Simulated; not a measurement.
An input:

```yaml
crystal:
  lattice:
    - [-1.2587876288, 1.2587804609, 1.7801031467]
    - [1.2587804609, -1.2587876288, 1.7801031467]
    - [1.258786718, 1.258786718, -1.7801162747]
  atoms:
    - { symbol: C, position: [0.9999990826, 9.174e-07, 0.0] }
    - { symbol: C, position: [0.7500009174, 0.2499990826, 0.5] }
hamiltonian:
  xc: r2scan
  pseudopotentials:
    kind: paw
    paw:
      C: "pseudopotentials/C.paw"
basis:
  ecutwfc: 500
  fft_grid_basis: typed
kpoints:
  mp_grid: { grid: [25, 25, 29], shift: [0, 0, 0] }
magnetization:
  spin_polarized: false
scf:
  occupations: { method: fermi_dirac, width: 0.1 }
```

and its output:

```
Warning: 44 symmetry operations that the atoms keep within the bar at which the run's group was sought (crystal.symmetry.tolerance 1.0e-5, or twice it) were not taken beside the 4 unitary ones that the detection took (of a slab, those that keep its plane). If the more symmetric cell is meant, write the vectors of crystal.lattice to more decimals, or, with the positions in fractional coordinates, give it by lengths and angles (which lays the cell in the standard orientation, to which the deck's other Cartesian keys then refer), with the lengths that are meant to be equal typed equal, the angles likewise, and each angle that the symmetry fixes typed at its exact value (of a frozen-density pass: in the run whose state it reads). The detection then takes those 44 too, where the atoms keep them as a group. The lattice (crystal.lattice as typed, or as saved on a frozen-density pass laid at its state's geometry) misses each of them by more than the tolerance, the farthest off changing a squared length by the fraction 9.8e-5. The run does not impose them: its cell is that one, or, where this deck is also told that its lattice was moved onto its group, that cell laid onto the operations that were taken. If the cell is strained on purpose, what lies past the tolerance is rightly left out.
Engine: dft, x86_64-unknown-linux-gnu
Pseudopotentials: kind: paw
Pseudopotential: C, paw, valence charge 4, recommended cutoff 500 eV (meta_gga) 
Functional definition: r2SCAN
  parameter k0 = 0.174
  parameter k1 = 0.065
  parameter a1 = 4.9479
  exchange = r2scan_x(k0 = k0, k1 = k1, a1 = a1)
  correlation = r2scan_c
Crystal: 2 atoms, lattice volume = 11.283 Å³
Basis set: ecut = 500 eV, 283 PW (Γ), exchange–correlation on 80×80×80 points (64 copies of the dense FFT grid, shifted against one another)
Bands: 8, of which v1, the nominal top of the filled ones, is band 4 counted from 1 (3 counted from 0)
Symmetry: 4 space group operations
Space group: C2/c (ITA 15), of the structure as read, at distance tolerance 1.1e-5 Å
k-points: 4719 of 18125
Non-local potential: C, projectors of the file, l = 0: 2, l = 1: 2, l = 2: 1
PAW form: soft (Blöchl's): semilocal exchange-correlation on the pseudo side does not see the compensation charge
PAW frozen core: C, regenerated for the run's functional (the file was generated under x = pbe(κ = 0.804, μ = 0.2195149727645171), c = pbe(β = 0.06672455060314922))
PAW one-centre angular grid: C, 302 points (default); XC on 239 of its mesh's 2573 points in the sphere
Initial density: superposition of atomic densities (neutral atoms: chi_scale 0, normalization atom), corrected by the library's trained network
Initial wavefunctions: pseudopotential atomic-orbital guess
Functional: x = r2scan, c = r2scan; τ floored in thin density (d = 2e-4 eV/Å³)
SCF iter   1: F=—  HF=-503.055219 eV  |F-HF|=—  |Δ(HF+E_count)|=         —  Δρ=8.84e-3  dr2=2.38e-3  dr2_τ=3.87e-1  ethr=1.77e-3  ⟨swp⟩=4.5  Hψ=247338  notcnv=0
SCF iter   2: F=—  HF=-503.111475 eV  |F-HF|=—  |Δ(HF+E_count)|=   5.63e-2  Δρ=5.59e-3  dr2=9.72e-4  dr2_τ=5.80e-5  ethr=2.97e-5  ⟨swp⟩=2.0  Hψ=113256  notcnv=0
SCF iter   3: F=—  HF=-503.111501 eV  |F-HF|=—  |Δ(HF+E_count)|=   2.64e-5  Δρ=1.88e-3  dr2=1.18e-4  dr2_τ=1.62e-5  ethr=1.21e-5  ⟨swp⟩=2.0  Hψ=54624  notcnv=0
SCF iter   4: F=—  HF=-503.111534 eV  |F-HF|=—  |Δ(HF+E_count)|=   3.29e-5  Δρ=3.76e-4  dr2=4.72e-6  dr2_τ=3.02e-7  ethr=1.47e-6  ⟨swp⟩=1.4  Hψ=42489  notcnv=0
SCF iter   5: F=—  HF=-503.111537 eV  |F-HF|=—  |Δ(HF+E_count)|=   2.42e-6  Δρ=8.85e-5  dr2=2.65e-7  dr2_τ=2.80e-8  ethr=5.90e-8  ⟨swp⟩=1.5  Hψ=43713  notcnv=0
SCF iter   6: F=-503.111537 eV  HF=-503.111537 eV  |F-HF|=5.81e-10  |Δ(HF+E_count)|=   1.53e-7  Δρ=4.48e-6  dr2=6.42e-10  dr2_τ=8.92e-11  ethr=1.25e-9  ⟨swp⟩=2.1  Hψ=75936  notcnv=0
SCF 1 converged in 6 iterations: F = -503.111537 eV  dr2 = 6.42e-10
SCF converged after 6 iterations
Free energy (F): -503.111537 eV
Harris-Foulkes:  -503.111537 eV  (|F-HF|=5.81e-10)
Internal energy: -503.111537 eV  (E = F + TS)
E sigma→0 (E₀):  -503.111537 eV
Fermi energy:    15.547817 eV
--- Per-component energies (eV) ---
  E_band       = 30.775495
  E_kinetic    = 184.516859
  E_local      = -120.754081  (includes V_loc(G=0)·N_el)
  E_nonlocal   = 52.586649
  E_hartree    = 26.605987
  E_xc         = -95.960926
  E_vxc        = -132.607832  (∫ρ·V_xc dr)
  E_paw        = -201.467727  (= ΣΔE_a)
  E_vpaw       = -13.175145  (= ΣTr[D̂ρ^β])
  E_aug_tail   = 0.000008  (compensation charges beyond the density's cutoff)
  E_vtau       = 6.997080  (kinetic-family band-sum trace: ∫τ·v_τ [+ j·A + Jᵃ·Aᵃ] dr)
  E_ewald      = -348.588759
  E_core_change = -0.049547  (= ΣΔE_core)
  E_smearing   = -0.000000  (= −TS)
  E_closure    = 0.000000  (closes the sum)
  Σ components = -503.111537   (vs F -503.111537, Δ=0.00e0)
```

Launched by

```sh
dft run input.yaml --threads 1 --pin off --max-ram 3584MiB --backend cpu --events-out ev --progress --plain --runs-dir out
```

On 1 thread of Intel(R) Xeon(R) Platinum 8259CL CPU @ 2.50GHz (Skylake/Cascade Lake) (shared host) this took about 66 s of wall time and 66 s of CPU time.
